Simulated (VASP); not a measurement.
## Mesh, vacuum, cutoff and functional for a few sheets of MgI2

Aim: find which settings matter for a slab model of a few sheets of MgI2, and what they cost.

Program: VASP 6.6.1. Level of theory: PBE; plane waves and PAW (I, Mg), in the first sound run; inputs show where later runs differ. Results are calculated unless marked as measured.

## 1. Set-up

The cell holds 6 atoms: 4 I and 2 Mg. Cell: a = 4.140 Å, b = 4.140 Å, c = 25.320 Å, α = 90.0°, β = 90.0°, γ = 120.0°. It derives from MgI2. A few sheets cut from a layered arrangement of the crystal. Vacuum lies along c.

## 2. The base run

The base run sets the number that all others are held against.

INCAR

```
SYSTEM = MgI2
PREC = Normal
ENCUT = 350
EDIFF = 1E-06
NELM = 120
ISMEAR = 0
SIGMA = 0.05
LREAL = .FALSE.
ALGO = Normal
GGA = PE
NBANDS = 22
LORBIT = 11
LWAVE = .FALSE.
LCHARG = .FALSE.
KPAR = 4
LASPH = .TRUE.
IDIPOL = 3
LDIPOL = .TRUE.
DIPOL = 0.5 0.5 0.5
LVHAR = .TRUE.
LVACPOTAV = .TRUE.
NEDOS = 1500
```

POSCAR

```
MgI2
1.0
    4.1400000000      0.0000000000      0.0000000000
   -2.0700000000      3.5853451720      0.0000000000
    0.0000000000      0.0000000000     25.3200000000
I Mg
4 2
Direct
    0.3333333330      0.6666666670      0.7037914690
    0.6666666670      0.3333333330      0.5679304900
    0.3333333330      0.6666666670      0.4320695100
    0.6666666670      0.3333333330      0.2962085310
    0.0000000000      0.0000000000      0.6358609790
    0.0000000000      0.0000000000      0.3641390210
```

KPOINTS

```
Automatic mesh
0
Gamma
9 9 1
0 0 0
```

The projector-augmented-wave data sets are I and Mg (PBE family, release 64).

Started as:

```sh
$ mpirun -np 4 vasp_std
```

Log:

```text
[banner, memory and clock lines left out]
running    4 mpi-ranks, on    1 nodes
 distrk:  each k-point on    1 cores,    4 groups
 distr:  one band on    1 cores,    1 groups

 POSCAR found type information on POSCAR I Mg
 POSCAR found :  2 types and       6 ions
 LDA part: xc-table for (Slater+PW92), standard interpolation
 POSCAR, INCAR and KPOINTS ok, starting setup
 FFT: planning ... GRIDC
 FFT: planning ... GRID_SOFT
 FFT: planning ... GRID
 WAVECAR not read
 entering main loop
       N       E                     dE             d eps       ncg     rms          rms(c)
DAV:   1     0.186998756691E+03    0.18700E+03   -0.83509E+03   528   0.781E+02
DAV:   2     0.784773996223E+01   -0.17915E+03   -0.17214E+03   782   0.155E+02
DAV:   3    -0.147666079949E+02   -0.22614E+02   -0.22501E+02   666   0.618E+01
DAV:   4    -0.157159674804E+02   -0.94936E+00   -0.94845E+00   762   0.155E+01
DAV:   5    -0.157298480690E+02   -0.13881E-01   -0.13878E-01   656   0.230E+00    0.559E+00
DAV:   6    -0.154597139560E+02    0.27013E+00   -0.34951E-01   618   0.242E+00    0.390E+00
DAV:   7    -0.154215875360E+02    0.38126E-01   -0.47736E-01   600   0.289E+00    0.822E-01
DAV:   8    -0.154038676277E+02    0.17720E-01   -0.61444E-02   636   0.108E+00    0.501E-01
DAV:   9    -0.154043870077E+02   -0.51938E-03   -0.68971E-03   650   0.401E-01    0.392E-01
DAV:  10    -0.154042289892E+02    0.15802E-03   -0.65093E-04   636   0.160E-01    0.968E-02
DAV:  11    -0.154042428304E+02   -0.13841E-04   -0.97428E-05   630   0.424E-02    0.364E-02
DAV:  12    -0.154042658504E+02   -0.23020E-04   -0.12951E-05   624   0.209E-02    0.401E-02
DAV:  13    -0.154042774934E+02   -0.11643E-04   -0.16368E-06   466   0.617E-03    0.941E-03
DAV:  14    -0.154043008029E+02   -0.23309E-04   -0.59274E-06   616   0.103E-02    0.277E-02
DAV:  15    -0.154043050800E+02   -0.42771E-05   -0.79766E-07   456   0.434E-03    0.151E-02
DAV:  16    -0.154043114007E+02   -0.63208E-05   -0.63449E-07   432   0.323E-03    0.422E-03
DAV:  17    -0.154043248758E+02   -0.13475E-04   -0.16111E-06   484   0.423E-03    0.567E-03
DAV:  18    -0.154043276036E+02   -0.27278E-05   -0.12104E-07   444   0.162E-03    0.264E-03
DAV:  19    -0.154043306369E+02   -0.30333E-05   -0.31324E-08   402   0.851E-04    0.272E-03
DAV:  20    -0.154043342601E+02   -0.36232E-05   -0.65105E-08   402   0.966E-04    0.318E-04
DAV:  21    -0.154043350461E+02   -0.78598E-06   -0.19096E-08   390   0.549E-04
|                                                                             |
|           W    W    AA    RRRRR   N    N  II  N    N   GGGG   !!!           |
|           W    W   A  A   R    R  NN   N  II  NN   N  G    G  !!!           |
|           W    W  A    A  R    R  N N  N  II  N N  N  G       !!!           |
|           W WW W  AAAAAA  RRRRR   N  N N  II  N  N N  G  GGG   !            |
|           WW  WW  A    A  R   R   N   NN  II  N   NN  G    G                |
|           W    W  A    A  R    R  N    N  II  N    N   GGGG   !!!           |
|                                                                             |
|     Did not find any points to average over, which means that no vacuum     |
|     field-free region was found. Please increase the size of  your cell     |
|     in the dimension of the dipole correction to obtain accurate            |
|     workfunction values.                                                    |
|                                                                             |

   1 F= -.15404335E+02 E0= -.15404335E+02  d E =-.281771E-11
```

Wall time 15 s (4 MPI ranks of Intel Xeon 6975P-C (Granite Rapids), shared host); peak memory 0.91 GiB.

The logs omit lines about the potential files and the build; timing stands in the text.

Parts of OUTCAR (step 2):

```text
ion  position               nearest neighbor table
   1  0.333  0.667  0.704-   5 2.94   5 2.94   5 2.94
   2  0.667  0.333  0.568-   5 2.94   5 2.94   5 2.94
   3  0.333  0.667  0.432-   6 2.94   6 2.94   6 2.94
   4  0.667  0.333  0.296-   6 2.94   6 2.94   6 2.94
   5  0.000  0.000  0.636-   2 2.94   2 2.94   2 2.94   1 2.94   1 2.94   1 2.94
   6  0.000  0.000  0.364-   3 2.94   3 2.94   3 2.94   4 2.94   4 2.94   4 2.94

  LATTYP: Found a hexagonal cell.
 ALAT       =     4.1400000000
 C/A-ratio  =     6.1159420290

 Subroutine GETGRP returns: Found 12 space group operations
 (whereof 12 operations were pure point group operations)

The static configuration has the point symmetry D_3d.

 Found     12 irreducible k-points:

   k-points           NKPTS =     12   k-points in BZ     NKDIM =     12   number of bands    NBANDS=     22

   dimension x,y,z NGX =    20 NGY =   20 NGZ =  120
   dimension x,y,z NGXF=    40 NGYF=   40 NGZF=  240

   ENCUT  =  350.0 eV  25.72 Ry    5.07 a.u.   6.32  6.32 38.62*2*pi/ulx,y,z

   NELECT =      32.0000    total number of electrons

 k-points in reciprocal lattice and weights: Automatic mesh
   0.00000000  0.00000000  0.00000000       0.012
   0.11111111  0.00000000  0.00000000       0.074
   0.22222222  0.00000000  0.00000000       0.074
   0.33333333  0.00000000  0.00000000       0.074
   0.44444444  0.00000000  0.00000000       0.074
   0.11111111  0.11111111  0.00000000       0.074
   0.22222222  0.11111111  0.00000000       0.148
   0.33333333  0.11111111  0.00000000       0.148
   0.44444444  0.11111111  0.00000000       0.074
   0.22222222  0.22222222  0.00000000       0.074
   0.33333333  0.22222222  0.00000000       0.148
   0.33333333  0.33333333  0.00000000       0.025

 dipolmoment           0.000000      0.000000      0.000000 electrons x Angstroem

 average (electrostatic) potential at core
       1 -96.2220       2 -96.2389       3 -96.2389       4 -96.2220       5 -42.7810
       6 -42.7810

 E-fermi :  -1.3917

 k-point     1 :       0.0000    0.0000    0.0000
  band No.  band energies     occupation
    ...
     12      -1.8564      2.00000
     13      -1.6673      2.00000
     14      -1.6673      2.00000
     15      -1.6116      2.00000
     16      -1.6116      2.00000
     17       2.1897      0.00000
     18       2.7055      0.00000
     19       3.2889      0.00000
     20       3.3103      0.00000
     21       4.2715      0.00000
    ...

 k-point     2 :       0.1111    0.0000    0.0000
  band No.  band energies     occupation
    ...
     12      -2.0289      2.00000
     13      -1.9977      2.00000
     14      -1.8732      2.00000
     15      -1.7151      2.00000
     16      -1.6401      2.00000
     17       2.6360      0.00000
     18       2.9828      0.00000
     19       3.7443      0.00000
     20       3.7883      0.00000
     21       4.2886      0.00000
    ...

 k-point     3 :       0.2222    0.0000    0.0000
  band No.  band energies     occupation
    ...
     12      -2.3762      2.00000
     13      -2.2812      2.00000
     14      -1.9860      2.00000
     15      -1.8721      2.00000
     16      -1.7670      2.00000
     17       2.8074      0.00000
     18       3.0395      0.00000
     19       3.7636      0.00000
     20       3.9615      0.00000
     21       4.5454      0.00000
    ...

  Total        0.8481649      0.8481649     -0.3110887     -0.0000000      0.0000000     -0.0000000
  in kB        3.6157291      3.6157291     -1.3261718     -0.0000000      0.0000000     -0.0000000
  external PRESSURE =       1.9684288 kB  Pullay stress =       0.0000000 kB

  energy-cutoff  :      350.00
  volume of cell :      375.83
      direct lattice vectors                 reciprocal lattice vectors
     4.140000000  0.000000000  0.000000000     0.241545894  0.139456587  0.000000000
    -2.070000000  3.585345172  0.000000000     0.000000000  0.278913173  0.000000000
     0.000000000  0.000000000 25.320000000     0.000000000  0.000000000  0.039494471

 POSITION                                       TOTAL-FORCE (eV/Angst)
 -----------------------------------------------------------------------------------
     -0.00000      2.39023     17.82000         0.000000      0.000000     -0.124122
      2.07000      1.19512     14.38000         0.000000      0.000000      0.255492
     -0.00000      2.39023     10.94000        -0.000000     -0.000000     -0.255492
      2.07000      1.19512      7.50000        -0.000000      0.000000      0.124122
      0.00000      0.00000     16.10000        -0.000000      0.000000      0.015753
      0.00000      0.00000      9.22000        -0.000000     -0.000000     -0.015753
 -----------------------------------------------------------------------------------
    total drift:                                0.000000     -0.000000      0.000000

  FREE ENERGIE OF THE ION-ELECTRON SYSTEM (eV)
  ---------------------------------------------------
  free  energy   TOTEN  =       -15.4043350461 eV

  energy  without entropy=      -15.4043350461  energy(sigma->0) =      -15.40433505

 vacuum level on the upper side and lower side of the slab         4.690         4.690

 total charge
# of ion       s       p       d       tot
------------------------------------------
    1        1.506   2.819   0.012   4.336
    2        1.507   2.818   0.013   4.338
    3        1.507   2.818   0.013   4.338
    4        1.506   2.819   0.012   4.336
    5        0.138   0.108   0.027   0.272
    6        0.138   0.108   0.027   0.272
--------------------------------------------------
tot          6.301  11.488   0.102  17.891

[... 3 further parts left out ...]
```

The gap is read on the k-mesh alone, so it is an upper bound where the band edges lie off the mesh.

This step gave:

```yaml
electronic_cycles: 21
electrons: 32
free_energy_toten: -15.40 eV
fermi_energy: -1.392 eV
labelled_metallic_from_the_levels_on_this_mesh: no
dipole_moment: 0, 0, 0 e·Å
vacuum_levels: 4.69, 4.69 eV
ionisation_potentials_of_the_upper_and_lower_face: 6.302, 6.302 eV
electron_affinities_of_the_upper_and_lower_face: 2.771, 2.771 eV
highest_filled_level_below_the_vacuum: 6.302 eV
gap_on_the_k_mesh: 3.531 eV
least_direct_gap_on_the_k_mesh: 3.801 eV
```

The planar average of the electrostatic potential oscillates, so the rows of the table below give means over windows of 1 Å about each position, cut where the curve ends. Its maxima inside the range that stand out by 2 % of the span (Å: eV): 8.5: -0.443, 9.9: -0.470, 12.7: 5.42, 15.4: -0.470, 16.8: -0.443. Its minima: 7.5: -11.3, 9.2: -1.62, 10.9: -11.3, 14.5: -11.3, 16.1: -1.62, 17.8: -11.3.

Zero at the Fermi level. Planar average of the electrostatic potential against height; means over each step:

```tsv
height (Å)	planar average of the electrostatic potential (eV)
0	6.08
1	6.08
2	6.08
3	6.08
4	6.08
5	6.04
6	5.19
7	-4.95
8	-6.46
9	-1.19
10	-2.38
11	-9.40
12	2.54
13	4.63
14	-6.65
15	-5.20
16	-1.27
17	-3.26
18	-8.69
19	3.65
20	5.96
21	6.08
22	6.08
23	6.08
24	6.08
25	6.08
```

Density of states in the PAW spheres, an atom over height of the layer and energy from the Fermi level.

Values in states/eV, 22 rows by 6 columns, each cell a mean:
```
0.00 0.00 0.00 0.00 0.00 0.00
0.01 0.00 0.01 0.01 0.00 0.01
0.64 0.02 0.67 0.67 0.02 0.64
1.61 0.05 1.87 1.87 0.05 1.61
1.32 0.06 1.12 1.12 0.06 1.32
1.11 0.06 0.85 0.85 0.06 1.11
0.68 0.05 0.69 0.69 0.05 0.68
0.43 0.04 0.43 0.43 0.04 0.43
0.40 0.04 0.42 0.42 0.04 0.40
0.61 0.14 0.63 0.63 0.14 0.61
0.48 0.17 0.57 0.57 0.17 0.48
0.06 0.02 0.08 0.08 0.02 0.06
0.00 0.00 0.00 0.00 0.00 0.00
0.00 0.00 0.00 0.00 0.00 0.00
0.00 0.00 0.00 0.00 0.00 0.00
0.00 0.00 0.00 0.00 0.00 0.00
0.00 0.00 0.00 0.00 0.00 0.00
0.00 0.00 0.00 0.00 0.00 0.00
0.00 0.00 0.00 0.00 0.00 0.00
0.00 0.00 0.00 0.00 0.00 0.00
0.00 0.00 0.00 0.00 0.00 0.00
0.00 0.00 0.00 0.00 0.00 0.00
```
Columns: height of the layer (Å) from 7.5 to 17.8 (not evenly spaced); rows upwards: energy from the Fermi level (eV) from -7.9 to 0.5.

Force by atom:

```tsv
atom	x (eV/Å)	y (eV/Å)	z (eV/Å)	size
I1	0.000	0.000	-0.124	0.124
I2	0.000	0.000	0.255	0.255
I3	0.000	0.000	-0.255	0.255
I4	0.000	0.000	0.124	0.124
Mg5	0.000	0.000	0.016	0.016
Mg6	0.000	0.000	-0.016	0.016
```

The highest filled level lies 6.30 eV below the vacuum at the upper face.

Only the dipole across the slab is computed (IDIPOL = 3); zeros along the plane are no results.

The map of layer states is cut here 0.5 eV above the Fermi level, so it leaves out the states above that.

## 3. Another mesh, mesh points along a 3, k-mesh 3×3×1

The mesh decides how well the Fermi level or the band edge is found.

INCAR: that of step 2 with these lines changed.

```diff
@@ -14,3 +14,3 @@
 LCHARG = .FALSE.
-KPAR = 4
+NCORE = 4
 LASPH = .TRUE.
@@ -21,2 +21 @@
 LVACPOTAV = .TRUE.
-NEDOS = 1500
```

POSCAR is that of step 2.

KPOINTS

```
Automatic mesh
0
Gamma
3 3 1
0 0 0
```

Started as:

```sh
$ mpirun -np 4 vasp_std
```

Log:

```text
[banner, memory and clock lines left out]
running    4 mpi-ranks, on    1 nodes
 distrk:  each k-point on    4 cores,    1 groups
 distr:  one band on    4 cores,    1 groups

 POSCAR found type information on POSCAR I Mg
 POSCAR found :  2 types and       6 ions
 LDA part: xc-table for (Slater+PW92), standard interpolation
 POSCAR, INCAR and KPOINTS ok, starting setup
 FFT: planning ... GRIDC
 FFT: planning ... GRID_SOFT
 FFT: planning ... GRID
 WAVECAR not read
 entering main loop
       N       E                     dE             d eps       ncg     rms          rms(c)
DAV:   1     0.194431321498E+03    0.19443E+03   -0.85620E+03   132   0.791E+02
DAV:   2     0.108975591450E+02   -0.18353E+03   -0.17631E+03   210   0.151E+02
DAV:   3    -0.144328996858E+02   -0.25330E+02   -0.25088E+02   162   0.645E+01
DAV:   4    -0.154662118526E+02   -0.10333E+01   -0.10328E+01   186   0.161E+01
DAV:   5    -0.154812481684E+02   -0.15036E-01   -0.15036E-01   164   0.240E+00    0.542E+00
DAV:   6    -0.151790082751E+02    0.30224E+00   -0.39903E-01   144   0.256E+00    0.383E+00
DAV:   7    -0.151369368089E+02    0.42071E-01   -0.54505E-01   144   0.303E+00    0.903E-01
DAV:   8    -0.151184842355E+02    0.18453E-01   -0.66874E-02   150   0.112E+00    0.530E-01
DAV:   9    -0.151191137581E+02   -0.62952E-03   -0.71246E-03   170   0.405E-01    0.377E-01
DAV:  10    -0.151189754418E+02    0.13832E-03   -0.58603E-04   162   0.152E-01    0.923E-02
DAV:  11    -0.151189961409E+02   -0.20699E-04   -0.10015E-04   150   0.435E-02    0.407E-02
DAV:  12    -0.151190211513E+02   -0.25010E-04   -0.13735E-05   150   0.211E-02    0.350E-02
DAV:  13    -0.151190314331E+02   -0.10282E-04   -0.94497E-07   108   0.522E-03    0.133E-02
DAV:  14    -0.151190542337E+02   -0.22801E-04   -0.53215E-06   136   0.999E-03    0.214E-02
DAV:  15    -0.151190574837E+02   -0.32500E-05   -0.69587E-07   108   0.447E-03    0.994E-03
DAV:  16    -0.151190610898E+02   -0.36061E-05   -0.52628E-07    96   0.324E-03    0.127E-03
DAV:  17    -0.151190798692E+02   -0.18779E-04   -0.21248E-06   112   0.462E-03    0.469E-03
DAV:  18    -0.151190834244E+02   -0.35552E-05   -0.18577E-07   102   0.168E-03    0.342E-03
DAV:  19    -0.151190860728E+02   -0.26484E-05   -0.33286E-08    90   0.987E-04    0.224E-03
DAV:  20    -0.151190899465E+02   -0.38737E-05   -0.80739E-08    90   0.117E-03    0.618E-04
DAV:  21    -0.151190906986E+02   -0.75208E-06   -0.11760E-08    90   0.584E-04
 [... a notice as in an earlier step ...]

   1 F= -.15119091E+02 E0= -.15119091E+02  d E =-.504795E-13
```

The job ended after 7.4 s (4 MPI ranks; peak memory 0.49 GiB; 24 s of CPU time).

From OUTCAR (step 3):

```text
The static configuration has the point symmetry D_3d.

 Found      3 irreducible k-points:

   k-points           NKPTS =      3   k-points in BZ     NKDIM =      3   number of bands    NBANDS=     22

   NELECT =      32.0000    total number of electrons

 E-fermi :  -1.3275

 k-point     1 :       0.0000    0.0000    0.0000
  band No.  band energies     occupation
    ...
     12      -1.8259      2.00000
     13      -1.6363      2.00000
     14      -1.6363      2.00000
     15      -1.5802      2.00000
     16      -1.5802      2.00000
     17       2.2073      0.00000
     18       2.7230      0.00000
     19       3.3101      0.00000
     20       3.3310      0.00000
     21       4.2676      0.00000
    ...

 k-point     2 :       0.3333    0.0000    0.0000
  band No.  band energies     occupation
    ...
     12      -2.5180      2.00000
     13      -2.3695      2.00000
     14      -2.1229      2.00000
     15      -2.0272      2.00000
     16      -1.9007      2.00000
     17       2.2707      0.00000
     18       2.4891      0.00000
     19       3.6370      0.00000
     20       3.9031      0.00000
     21       4.2492      0.00000
    ...

  Total        2.1458184      2.1458184     -0.5150017     -0.0000000      0.0000000      0.0000000
  in kB        9.1476289      9.1476289     -2.1954532     -0.0000000      0.0000000      0.0000000
  external PRESSURE =       5.3666016 kB  Pullay stress =       0.0000000 kB

 POSITION                                       TOTAL-FORCE (eV/Angst)
 -----------------------------------------------------------------------------------
     -0.00000      2.39023     17.82000         0.000000     -0.000000     -0.148879
      2.07000      1.19512     14.38000         0.000000     -0.000000      0.272842
     -0.00000      2.39023     10.94000        -0.000000      0.000000     -0.272842
      2.07000      1.19512      7.50000        -0.000000      0.000000      0.148879
      0.00000      0.00000     16.10000        -0.000000     -0.000000      0.014638
      0.00000      0.00000      9.22000         0.000000      0.000000     -0.014638
 -----------------------------------------------------------------------------------
    total drift:                                0.000000     -0.000000      0.000000

  FREE ENERGIE OF THE ION-ELECTRON SYSTEM (eV)
  ---------------------------------------------------
  free  energy   TOTEN  =       -15.1190906986 eV

  energy  without entropy=      -15.1190906986  energy(sigma->0) =      -15.11909070

 vacuum level on the upper side and lower side of the slab         4.688         4.688

 total charge
# of ion       s       p       d       tot
------------------------------------------
    1        1.503   2.834   0.011   4.347
    2        1.504   2.832   0.012   4.348
    3        1.504   2.832   0.012   4.348
    4        1.503   2.834   0.011   4.347
    5        0.135   0.108   0.027   0.269
    6        0.135   0.108   0.027   0.269
--------------------------------------------------
tot          6.283  11.548   0.098  17.929

[... 7 parts as in an earlier step ...]

[... 3 further parts left out ...]
```

A gap read on the k-mesh alone can miss the band edges.

Numbers from this step:

```yaml
free_energy_toten: -15.12 eV
fermi_energy: -1.327 eV
vacuum_levels: 4.688, 4.688 eV
ionisation_potentials_of_the_upper_and_lower_face: 6.268, 6.268 eV
electron_affinities_of_the_upper_and_lower_face: 2.481, 2.481 eV
highest_filled_level_below_the_vacuum: 6.268 eV
gap_on_the_k_mesh: 3.788 eV
least_direct_gap_on_the_k_mesh: 3.788 eV
```

Force by atom:

```tsv
atom	x (eV/Å)	y (eV/Å)	z (eV/Å)	size
I1	0.000	0.000	-0.149	0.149
I2	0.000	0.000	0.273	0.273
I3	0.000	0.000	-0.273	0.273
I4	0.000	0.000	0.149	0.149
Mg5	0.000	0.000	0.015	0.015
Mg6	0.000	0.000	-0.015	0.015
```

Against the base run its depth below the vacuum changes by -0.03 eV and the energy by +47.5 meV an atom.

[end of part 1 of 4]

[Lines on the potential files, build, host, timing and source positions are cut from VASP's logs without a mark.]

[Logs are printed without paths, hosts, clocks, repeated set-up lines and the standing remarks that a program may print on its own settings, such as how far it seeks lower states.]

[Hosts, paths, dates, database ids (printed as entryN), source tags and the programs' standing remarks are cut or masked in the printed files.]

[In band tables of VASP the shares of atoms and orbitals are scaled to a sum of 1 inside the atoms' spheres.]

[Runs that stopped without an error message from VASP are left out.]
